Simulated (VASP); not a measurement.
# PbTe: ion-clamped dielectric tensor, by form of the calculation

PbTe, Fm-3m (no. 225), 2 atoms in the cell. LDA, ion-clamped dielectric tensor and Born charges; PAW potentials Pb_d, Te (LDA set).

| Form of the calculation | Ion-clamped dielectric constant, mean | Refractive index at zero frequency, mean | Time (s) |
|---|---|---|---|
| usual: local fields of Hartree and exchange-correlation potentials | 35.27 | 5.94 | 246 |
| Hartree local fields alone (LRPA) | 34.02 | 5.83 | 216 |
| momentum operator form (LNABLA) | 35.92 | 5.99 | 222 |

Limits: there is no spin-orbit coupling, which changes the gap and with it the response.

## Input of the first row

INCAR:
```
SYSTEM = TePb
ALGO = Normal
EDIFF = 1E-8
ENCUT = 310
GGA = CA
ISMEAR = 0
KPAR = 2
LASPH = .TRUE.
LCHARG = .FALSE.
LEPSILON = .TRUE.
LREAL = .FALSE.
LWAVE = .FALSE.
NELM = 120
PREC = Accurate
SIGMA = 0.02
```

KPOINTS:
```
k-points
0
Gamma
  8 8 8
```

POSCAR:
```
TePb
1.0
    0.0000000000      3.1928441766      3.1928441766
    3.1928441766      0.0000000000      3.1928441766
    3.1928441766      3.1928441766      0.0000000000
Pb Te
1 1
Direct
    0.0000000000      0.0000000000      0.0000000000
    0.5000000000      0.5000000000      0.5000000000
```

Commands:
```
cat potpaw_LDA.64/Pb_d/POTCAR potpaw_LDA.64/Te/POTCAR > POTCAR
mpirun -np 2 vasp_std > vasp.out
```

Changes of the last row against the first:
```
+ LNABLA = True
```

VASP 6.6.1 took 246 s on 2 cores (AMD EPYC 7R43 (Zen 3)), a shared host.
